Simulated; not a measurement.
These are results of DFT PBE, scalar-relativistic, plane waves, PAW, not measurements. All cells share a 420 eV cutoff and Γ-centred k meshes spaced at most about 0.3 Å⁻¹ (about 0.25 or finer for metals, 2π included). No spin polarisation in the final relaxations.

Temperature and zero-point effects are left out. All come from trial cells, and lower structures may exist.

Task: Order these relaxed structures of Hf3Si2 by energy, lowest first, with the energy over the lowest of them.
A.

Space group P6/mmm (No. 191). a = 4.890 Å, b = 4.890 Å, c = 5.134 Å, α = 90.00°, β = 90.00°, γ = 120.00°
```tsv
atom	site	symmetry	x	y	z
Hf	2c	-6m2	0.3333	0.6667	0.0000
Hf	1b	6/mmm	0.0000	0.0000	0.5000
Si	2d	-6m2	0.3333	0.6667	0.5000
```

B.

Space group Pm-3m (No. 221). a = 4.822 Å, b = 4.822 Å, c = 4.822 Å, α = 90.00°, β = 90.00°, γ = 90.00°
| atom | site | symmetry | x | y | z |
| --- | --- | --- | --- | --- | --- |
| Hf | 3c | 4/mm.m | 0.0000 | 0.5000 | 0.5000 |
| Si | 1b | m-3m | 0.5000 | 0.5000 | 0.5000 |
| Si | 1a | m-3m | 0.0000 | 0.0000 | 0.0000 |

C.

Space group P-3m1 (No. 164). a = 4.572 Å, b = 4.572 Å, c = 5.574 Å, α = 90.00°, β = 90.00°, γ = 120.00°
```json
{"atom": "Hf", "site": "1a", "symmetry": "-3m.", "x": "0.0000", "y": "0.0000", "z": "0.0000"}
{"atom": "Hf", "site": "2d", "symmetry": "3m.", "x": "0.3333", "y": "0.6667", "z": "0.6937"}
{"atom": "Si", "site": "2d", "symmetry": "3m.", "x": "0.3333", "y": "0.6667", "z": "0.2117"}
```

Result: C (0 meV/atom), B (727 meV/atom), A (824 meV/atom). Forms: C P-3m1; B Pm-3m; A P6/mmm. Counting Si atoms around Hf (those within 1.25 times the shortest such distance or 1.15 times the sum of covalent radii; a slash parts the counts of unlike sites): C has Hf 5/6; B has Hf 2; A has Hf 2/6.

These runs have no spin–orbit coupling, which can matter for Hf. Cells relaxed within their symmetry can be saddle points. Some candidate types were left out of the draw beforehand, so a known form may be missing.

Run times: 3 of the runs behind this (PBE cell relaxation; inputs of 5 atoms) took 23 s to 3.9 min of wall time each, on one thread of Arm Neoverse V2. Launch command: `dft run input.yaml --threads 1 --pin off --max-ram 2560MiB --backend cpu --events-out ev --progress --plain --runs-dir out`. The hosts were shared, so the times are rough. The program was a development build.
